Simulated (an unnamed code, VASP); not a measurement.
**CsBr in VASP and in the unnamed code**

```
CELL_PARAMETERS angstrom
0.00000 3.54080 3.54080
3.54080 0.00000 3.54080
3.54080 3.54080 0.00000
ATOMIC_POSITIONS crystal
Cs 0.00000 0.00000 0.00000
Br 0.50000 0.50000 0.50000
```

The cell was built by a generator and needn't be a form met in nature.

Alike in both runs: task relaxation of cell and atoms; functional PBE; k mesh 5 × 5 × 5; no spin polarisation.

|  | VASP | unnamed code |
| --- | --- | --- |
| version | VASP 6.6.1 | unnamed code |
| potentials or method | VASP PAW PBE potentials, release 64 (Cs_sv, Br) | PAW plane waves |
| plane-wave cutoff (eV) | 600 | 420 |
| occupations | fermi-dirac, width 0.1 eV | fermi-dirac |
| valence electrons in the cell | 16 | 16 |

```csv
,VASP,unnamed code,unnamed code less VASP
"gap on the k mesh at the Fermi level, each at its own relaxed structure (eV)",4.25,4.28,+0.023
relaxed volume (Å³/atom),50.66,50.37,-0.289
relaxed cell length with the largest relative difference (Å),5.233,5.223,-0.0100
energy change over the relaxation (meV/atom),-32,-31,+1.3
```

Caveats: spin-orbit coupling is left out, which moves the levels of the heavy elements. PBE gaps usually lie below the measured ones, often by a third to a half.

How long it took:

- unnamed code: 3.4 s of wall time on 1 thread of an Intel Xeon Platinum 8559C (Emerald Rapids), started by `dft run input.yaml --threads 1 --pin off --max-ram 2560MiB --backend cpu --events-out ev --progress --plain --runs-dir out`.

Each time is that of a single run on a shared host, so it is rough. The unnamed code's time covers its whole relaxation, of 5 steps. The unnamed code was a development build. These times show the scale of the cost.
